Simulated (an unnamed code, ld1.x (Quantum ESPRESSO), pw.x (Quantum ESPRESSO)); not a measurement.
What a changed setting does to a pw.x run (diamond Ta)

Potential: PAW, ld1.x (Quantum ESPRESSO) 7.5, PBE; core [Xe] 4f14, reference 5d3 6s2 6p0; waves: 6s (bound): rcut 2.95, rcutus 3.20 bohr; 6s channel at 3.7 Ry: rcut 2.95, rcutus 3.20 bohr; 6p (bound, empty): rcut 3.55, rcutus 3.85 bohr; 6p channel at 1.1 Ry: rcut 3.55, rcutus 3.85 bohr; 5d (bound): rcut 1.90, rcutus 2.25 bohr; 5d channel at 1.3 Ry: rcut 1.90, rcutus 2.25 bohr; local part: all-electron potential smoothed inside 2.30 bohr (lloc = -2); core correction: Bessel-smoothed model core inside 2.00 bohr; augmentation: PSQ, inside the norm-conserving radii.

The reference run (k-mesh 8³, cutoffs 40/320 Ry, Fermi–Dirac 0.01 Ry, mixing_beta 0.4, conv_thr 1e-9, no spin) gives 0.98 GPa at 28.487 Å³/atom, where all-electron LAPW gives -0.00 GPa. This run, with its own iteration cap, changes input_dft to pbee, a wrong or extreme entry chosen on purpose.

```
&control
  calculation='scf', prefix='x', pseudo_dir='./', outdir='./tmp', tstress=.true., disk_io='none'
/
&system
  ibrav=0, nat=2, ntyp=1, ecutwfc=40, ecutrho=320, nbnd=12,
  occupations='smearing', smearing='fd', degauss=0.01, input_dft='pbee'
/
&electrons
  conv_thr=1e-09, mixing_beta=0.4, electron_maxstep=70
/
ATOMIC_SPECIES
Ta 1.0 Ta.UPF
CELL_PARAMETERS angstrom
  0.00000000 3.05409287 3.05409287
  3.05409287 0.00000000 3.05409287
  3.05409287 3.05409287 0.00000000
ATOMIC_POSITIONS crystal
Ta 0.0000 0.0000 0.0000
Ta 0.2500 0.2500 0.2500
K_POINTS automatic
8 8 8 0 0 0
```

```bash
pw.x < Ta.scf.in > Ta.scf.out
```

Q: How does the run end?

A: It converges in 11 iterations; the free energy moves by +8325.62 eV/atom and the pressure by +108.89 GPa. The name is a misspelling that pw.x reads only in part, so most of exchange and correlation is missing and the result is not meaningful.

```
Exchange-correlation= PBEE
     Message from routine setup:
     using ibrav=0 with symmetry is DISCOURAGED, use correct ibrav instead
     lattice parameter (alat)  =       8.1620  a.u.
     unit-cell volume          =     384.4796 (a.u.)^3
     number of electrons       =        10.00
     number of Kohn-Sham states=           12
     kinetic-energy cutoff     =      40.0000  Ry
     charge density cutoff     =     320.0000  Ry
     scf convergence threshold =      1.0E-09
     Exchange-correlation= PBEE
     number of k points=    29  Fermi-Dirac smearing, width (Ry)=  0.0100
     iteration #  1     ecut=    40.00 Ry     beta= 0.40
     negative rho (up, down):  8.653E-02 0.000E+00
     total energy              =     -47.83739313 Ry
     estimated scf accuracy    <       1.68704984 Ry
     iteration #  2     ecut=    40.00 Ry     beta= 0.40
     negative rho (up, down):  8.947E-02 0.000E+00
     total energy              =     -48.05576690 Ry
     estimated scf accuracy    <       0.08565277 Ry
     iteration #  3     ecut=    40.00 Ry     beta= 0.40
     negative rho (up, down):  2.338E-02 0.000E+00
     total energy              =     -48.05958271 Ry
     estimated scf accuracy    <       0.02780451 Ry
     iteration #  4     ecut=    40.00 Ry     beta= 0.40
     negative rho (up, down):  3.505E-02 0.000E+00
     total energy              =     -48.06161948 Ry
     estimated scf accuracy    <       0.00181135 Ry
     iteration #  5     ecut=    40.00 Ry     beta= 0.40
     negative rho (up, down):  3.958E-02 0.000E+00
     total energy              =     -48.06229385 Ry
     estimated scf accuracy    <       0.00011013 Ry
     iteration #  6     ecut=    40.00 Ry     beta= 0.40
     negative rho (up, down):  3.885E-02 0.000E+00
     total energy              =     -48.06235238 Ry
     estimated scf accuracy    <       0.00002340 Ry
     iteration #  7     ecut=    40.00 Ry     beta= 0.40
     negative rho (up, down):  3.792E-02 0.000E+00
     total energy              =     -48.06235382 Ry
     estimated scf accuracy    <       0.00000078 Ry
     iteration #  8     ecut=    40.00 Ry     beta= 0.40
     negative rho (up, down):  3.780E-02 0.000E+00
     total energy              =     -48.06235396 Ry
     estimated scf accuracy    <       0.00000022 Ry
     iteration #  9     ecut=    40.00 Ry     beta= 0.40
     negative rho (up, down):  3.765E-02 0.000E+00
     total energy              =     -48.06235397 Ry
     estimated scf accuracy    <       0.00000010 Ry
     iteration # 10     ecut=    40.00 Ry     beta= 0.40
     negative rho (up, down):  3.759E-02 0.000E+00
     total energy              =     -48.06235397 Ry
     estimated scf accuracy    <       0.00000003 Ry
     iteration # 11     ecut=    40.00 Ry     beta= 0.40
     negative rho (up, down):  3.757E-02 0.000E+00
     the Fermi energy is    18.9269 ev
!    total energy              =     -48.06235397 Ry
     estimated scf accuracy    <          8.8E-10 Ry
     smearing contrib. (-TS)   =      -0.01423583 Ry
     The total energy is F=E-TS. E is the sum of the following terms:
     one-electron contribution =      11.41671335 Ry
     hartree contribution      =       0.63481274 Ry
     xc contribution           =      -0.27995030 Ry
     ewald contribution        =     -23.33402164 Ry
     one-center paw contrib.   =     -36.48567229 Ry
     convergence has been achieved in  11 iterations
     negative rho (up, down):  3.757E-02 0.000E+00
          total   stress  (Ry/bohr**3)                   (kbar)     P=     1098.75
     Message from routine punch:
     Nothing written, as per user request (disk_io='none')
```

The run took about 18 s on one core of a shared host (Neoverse-V2, 192 threads, 742 GiB, load 44).
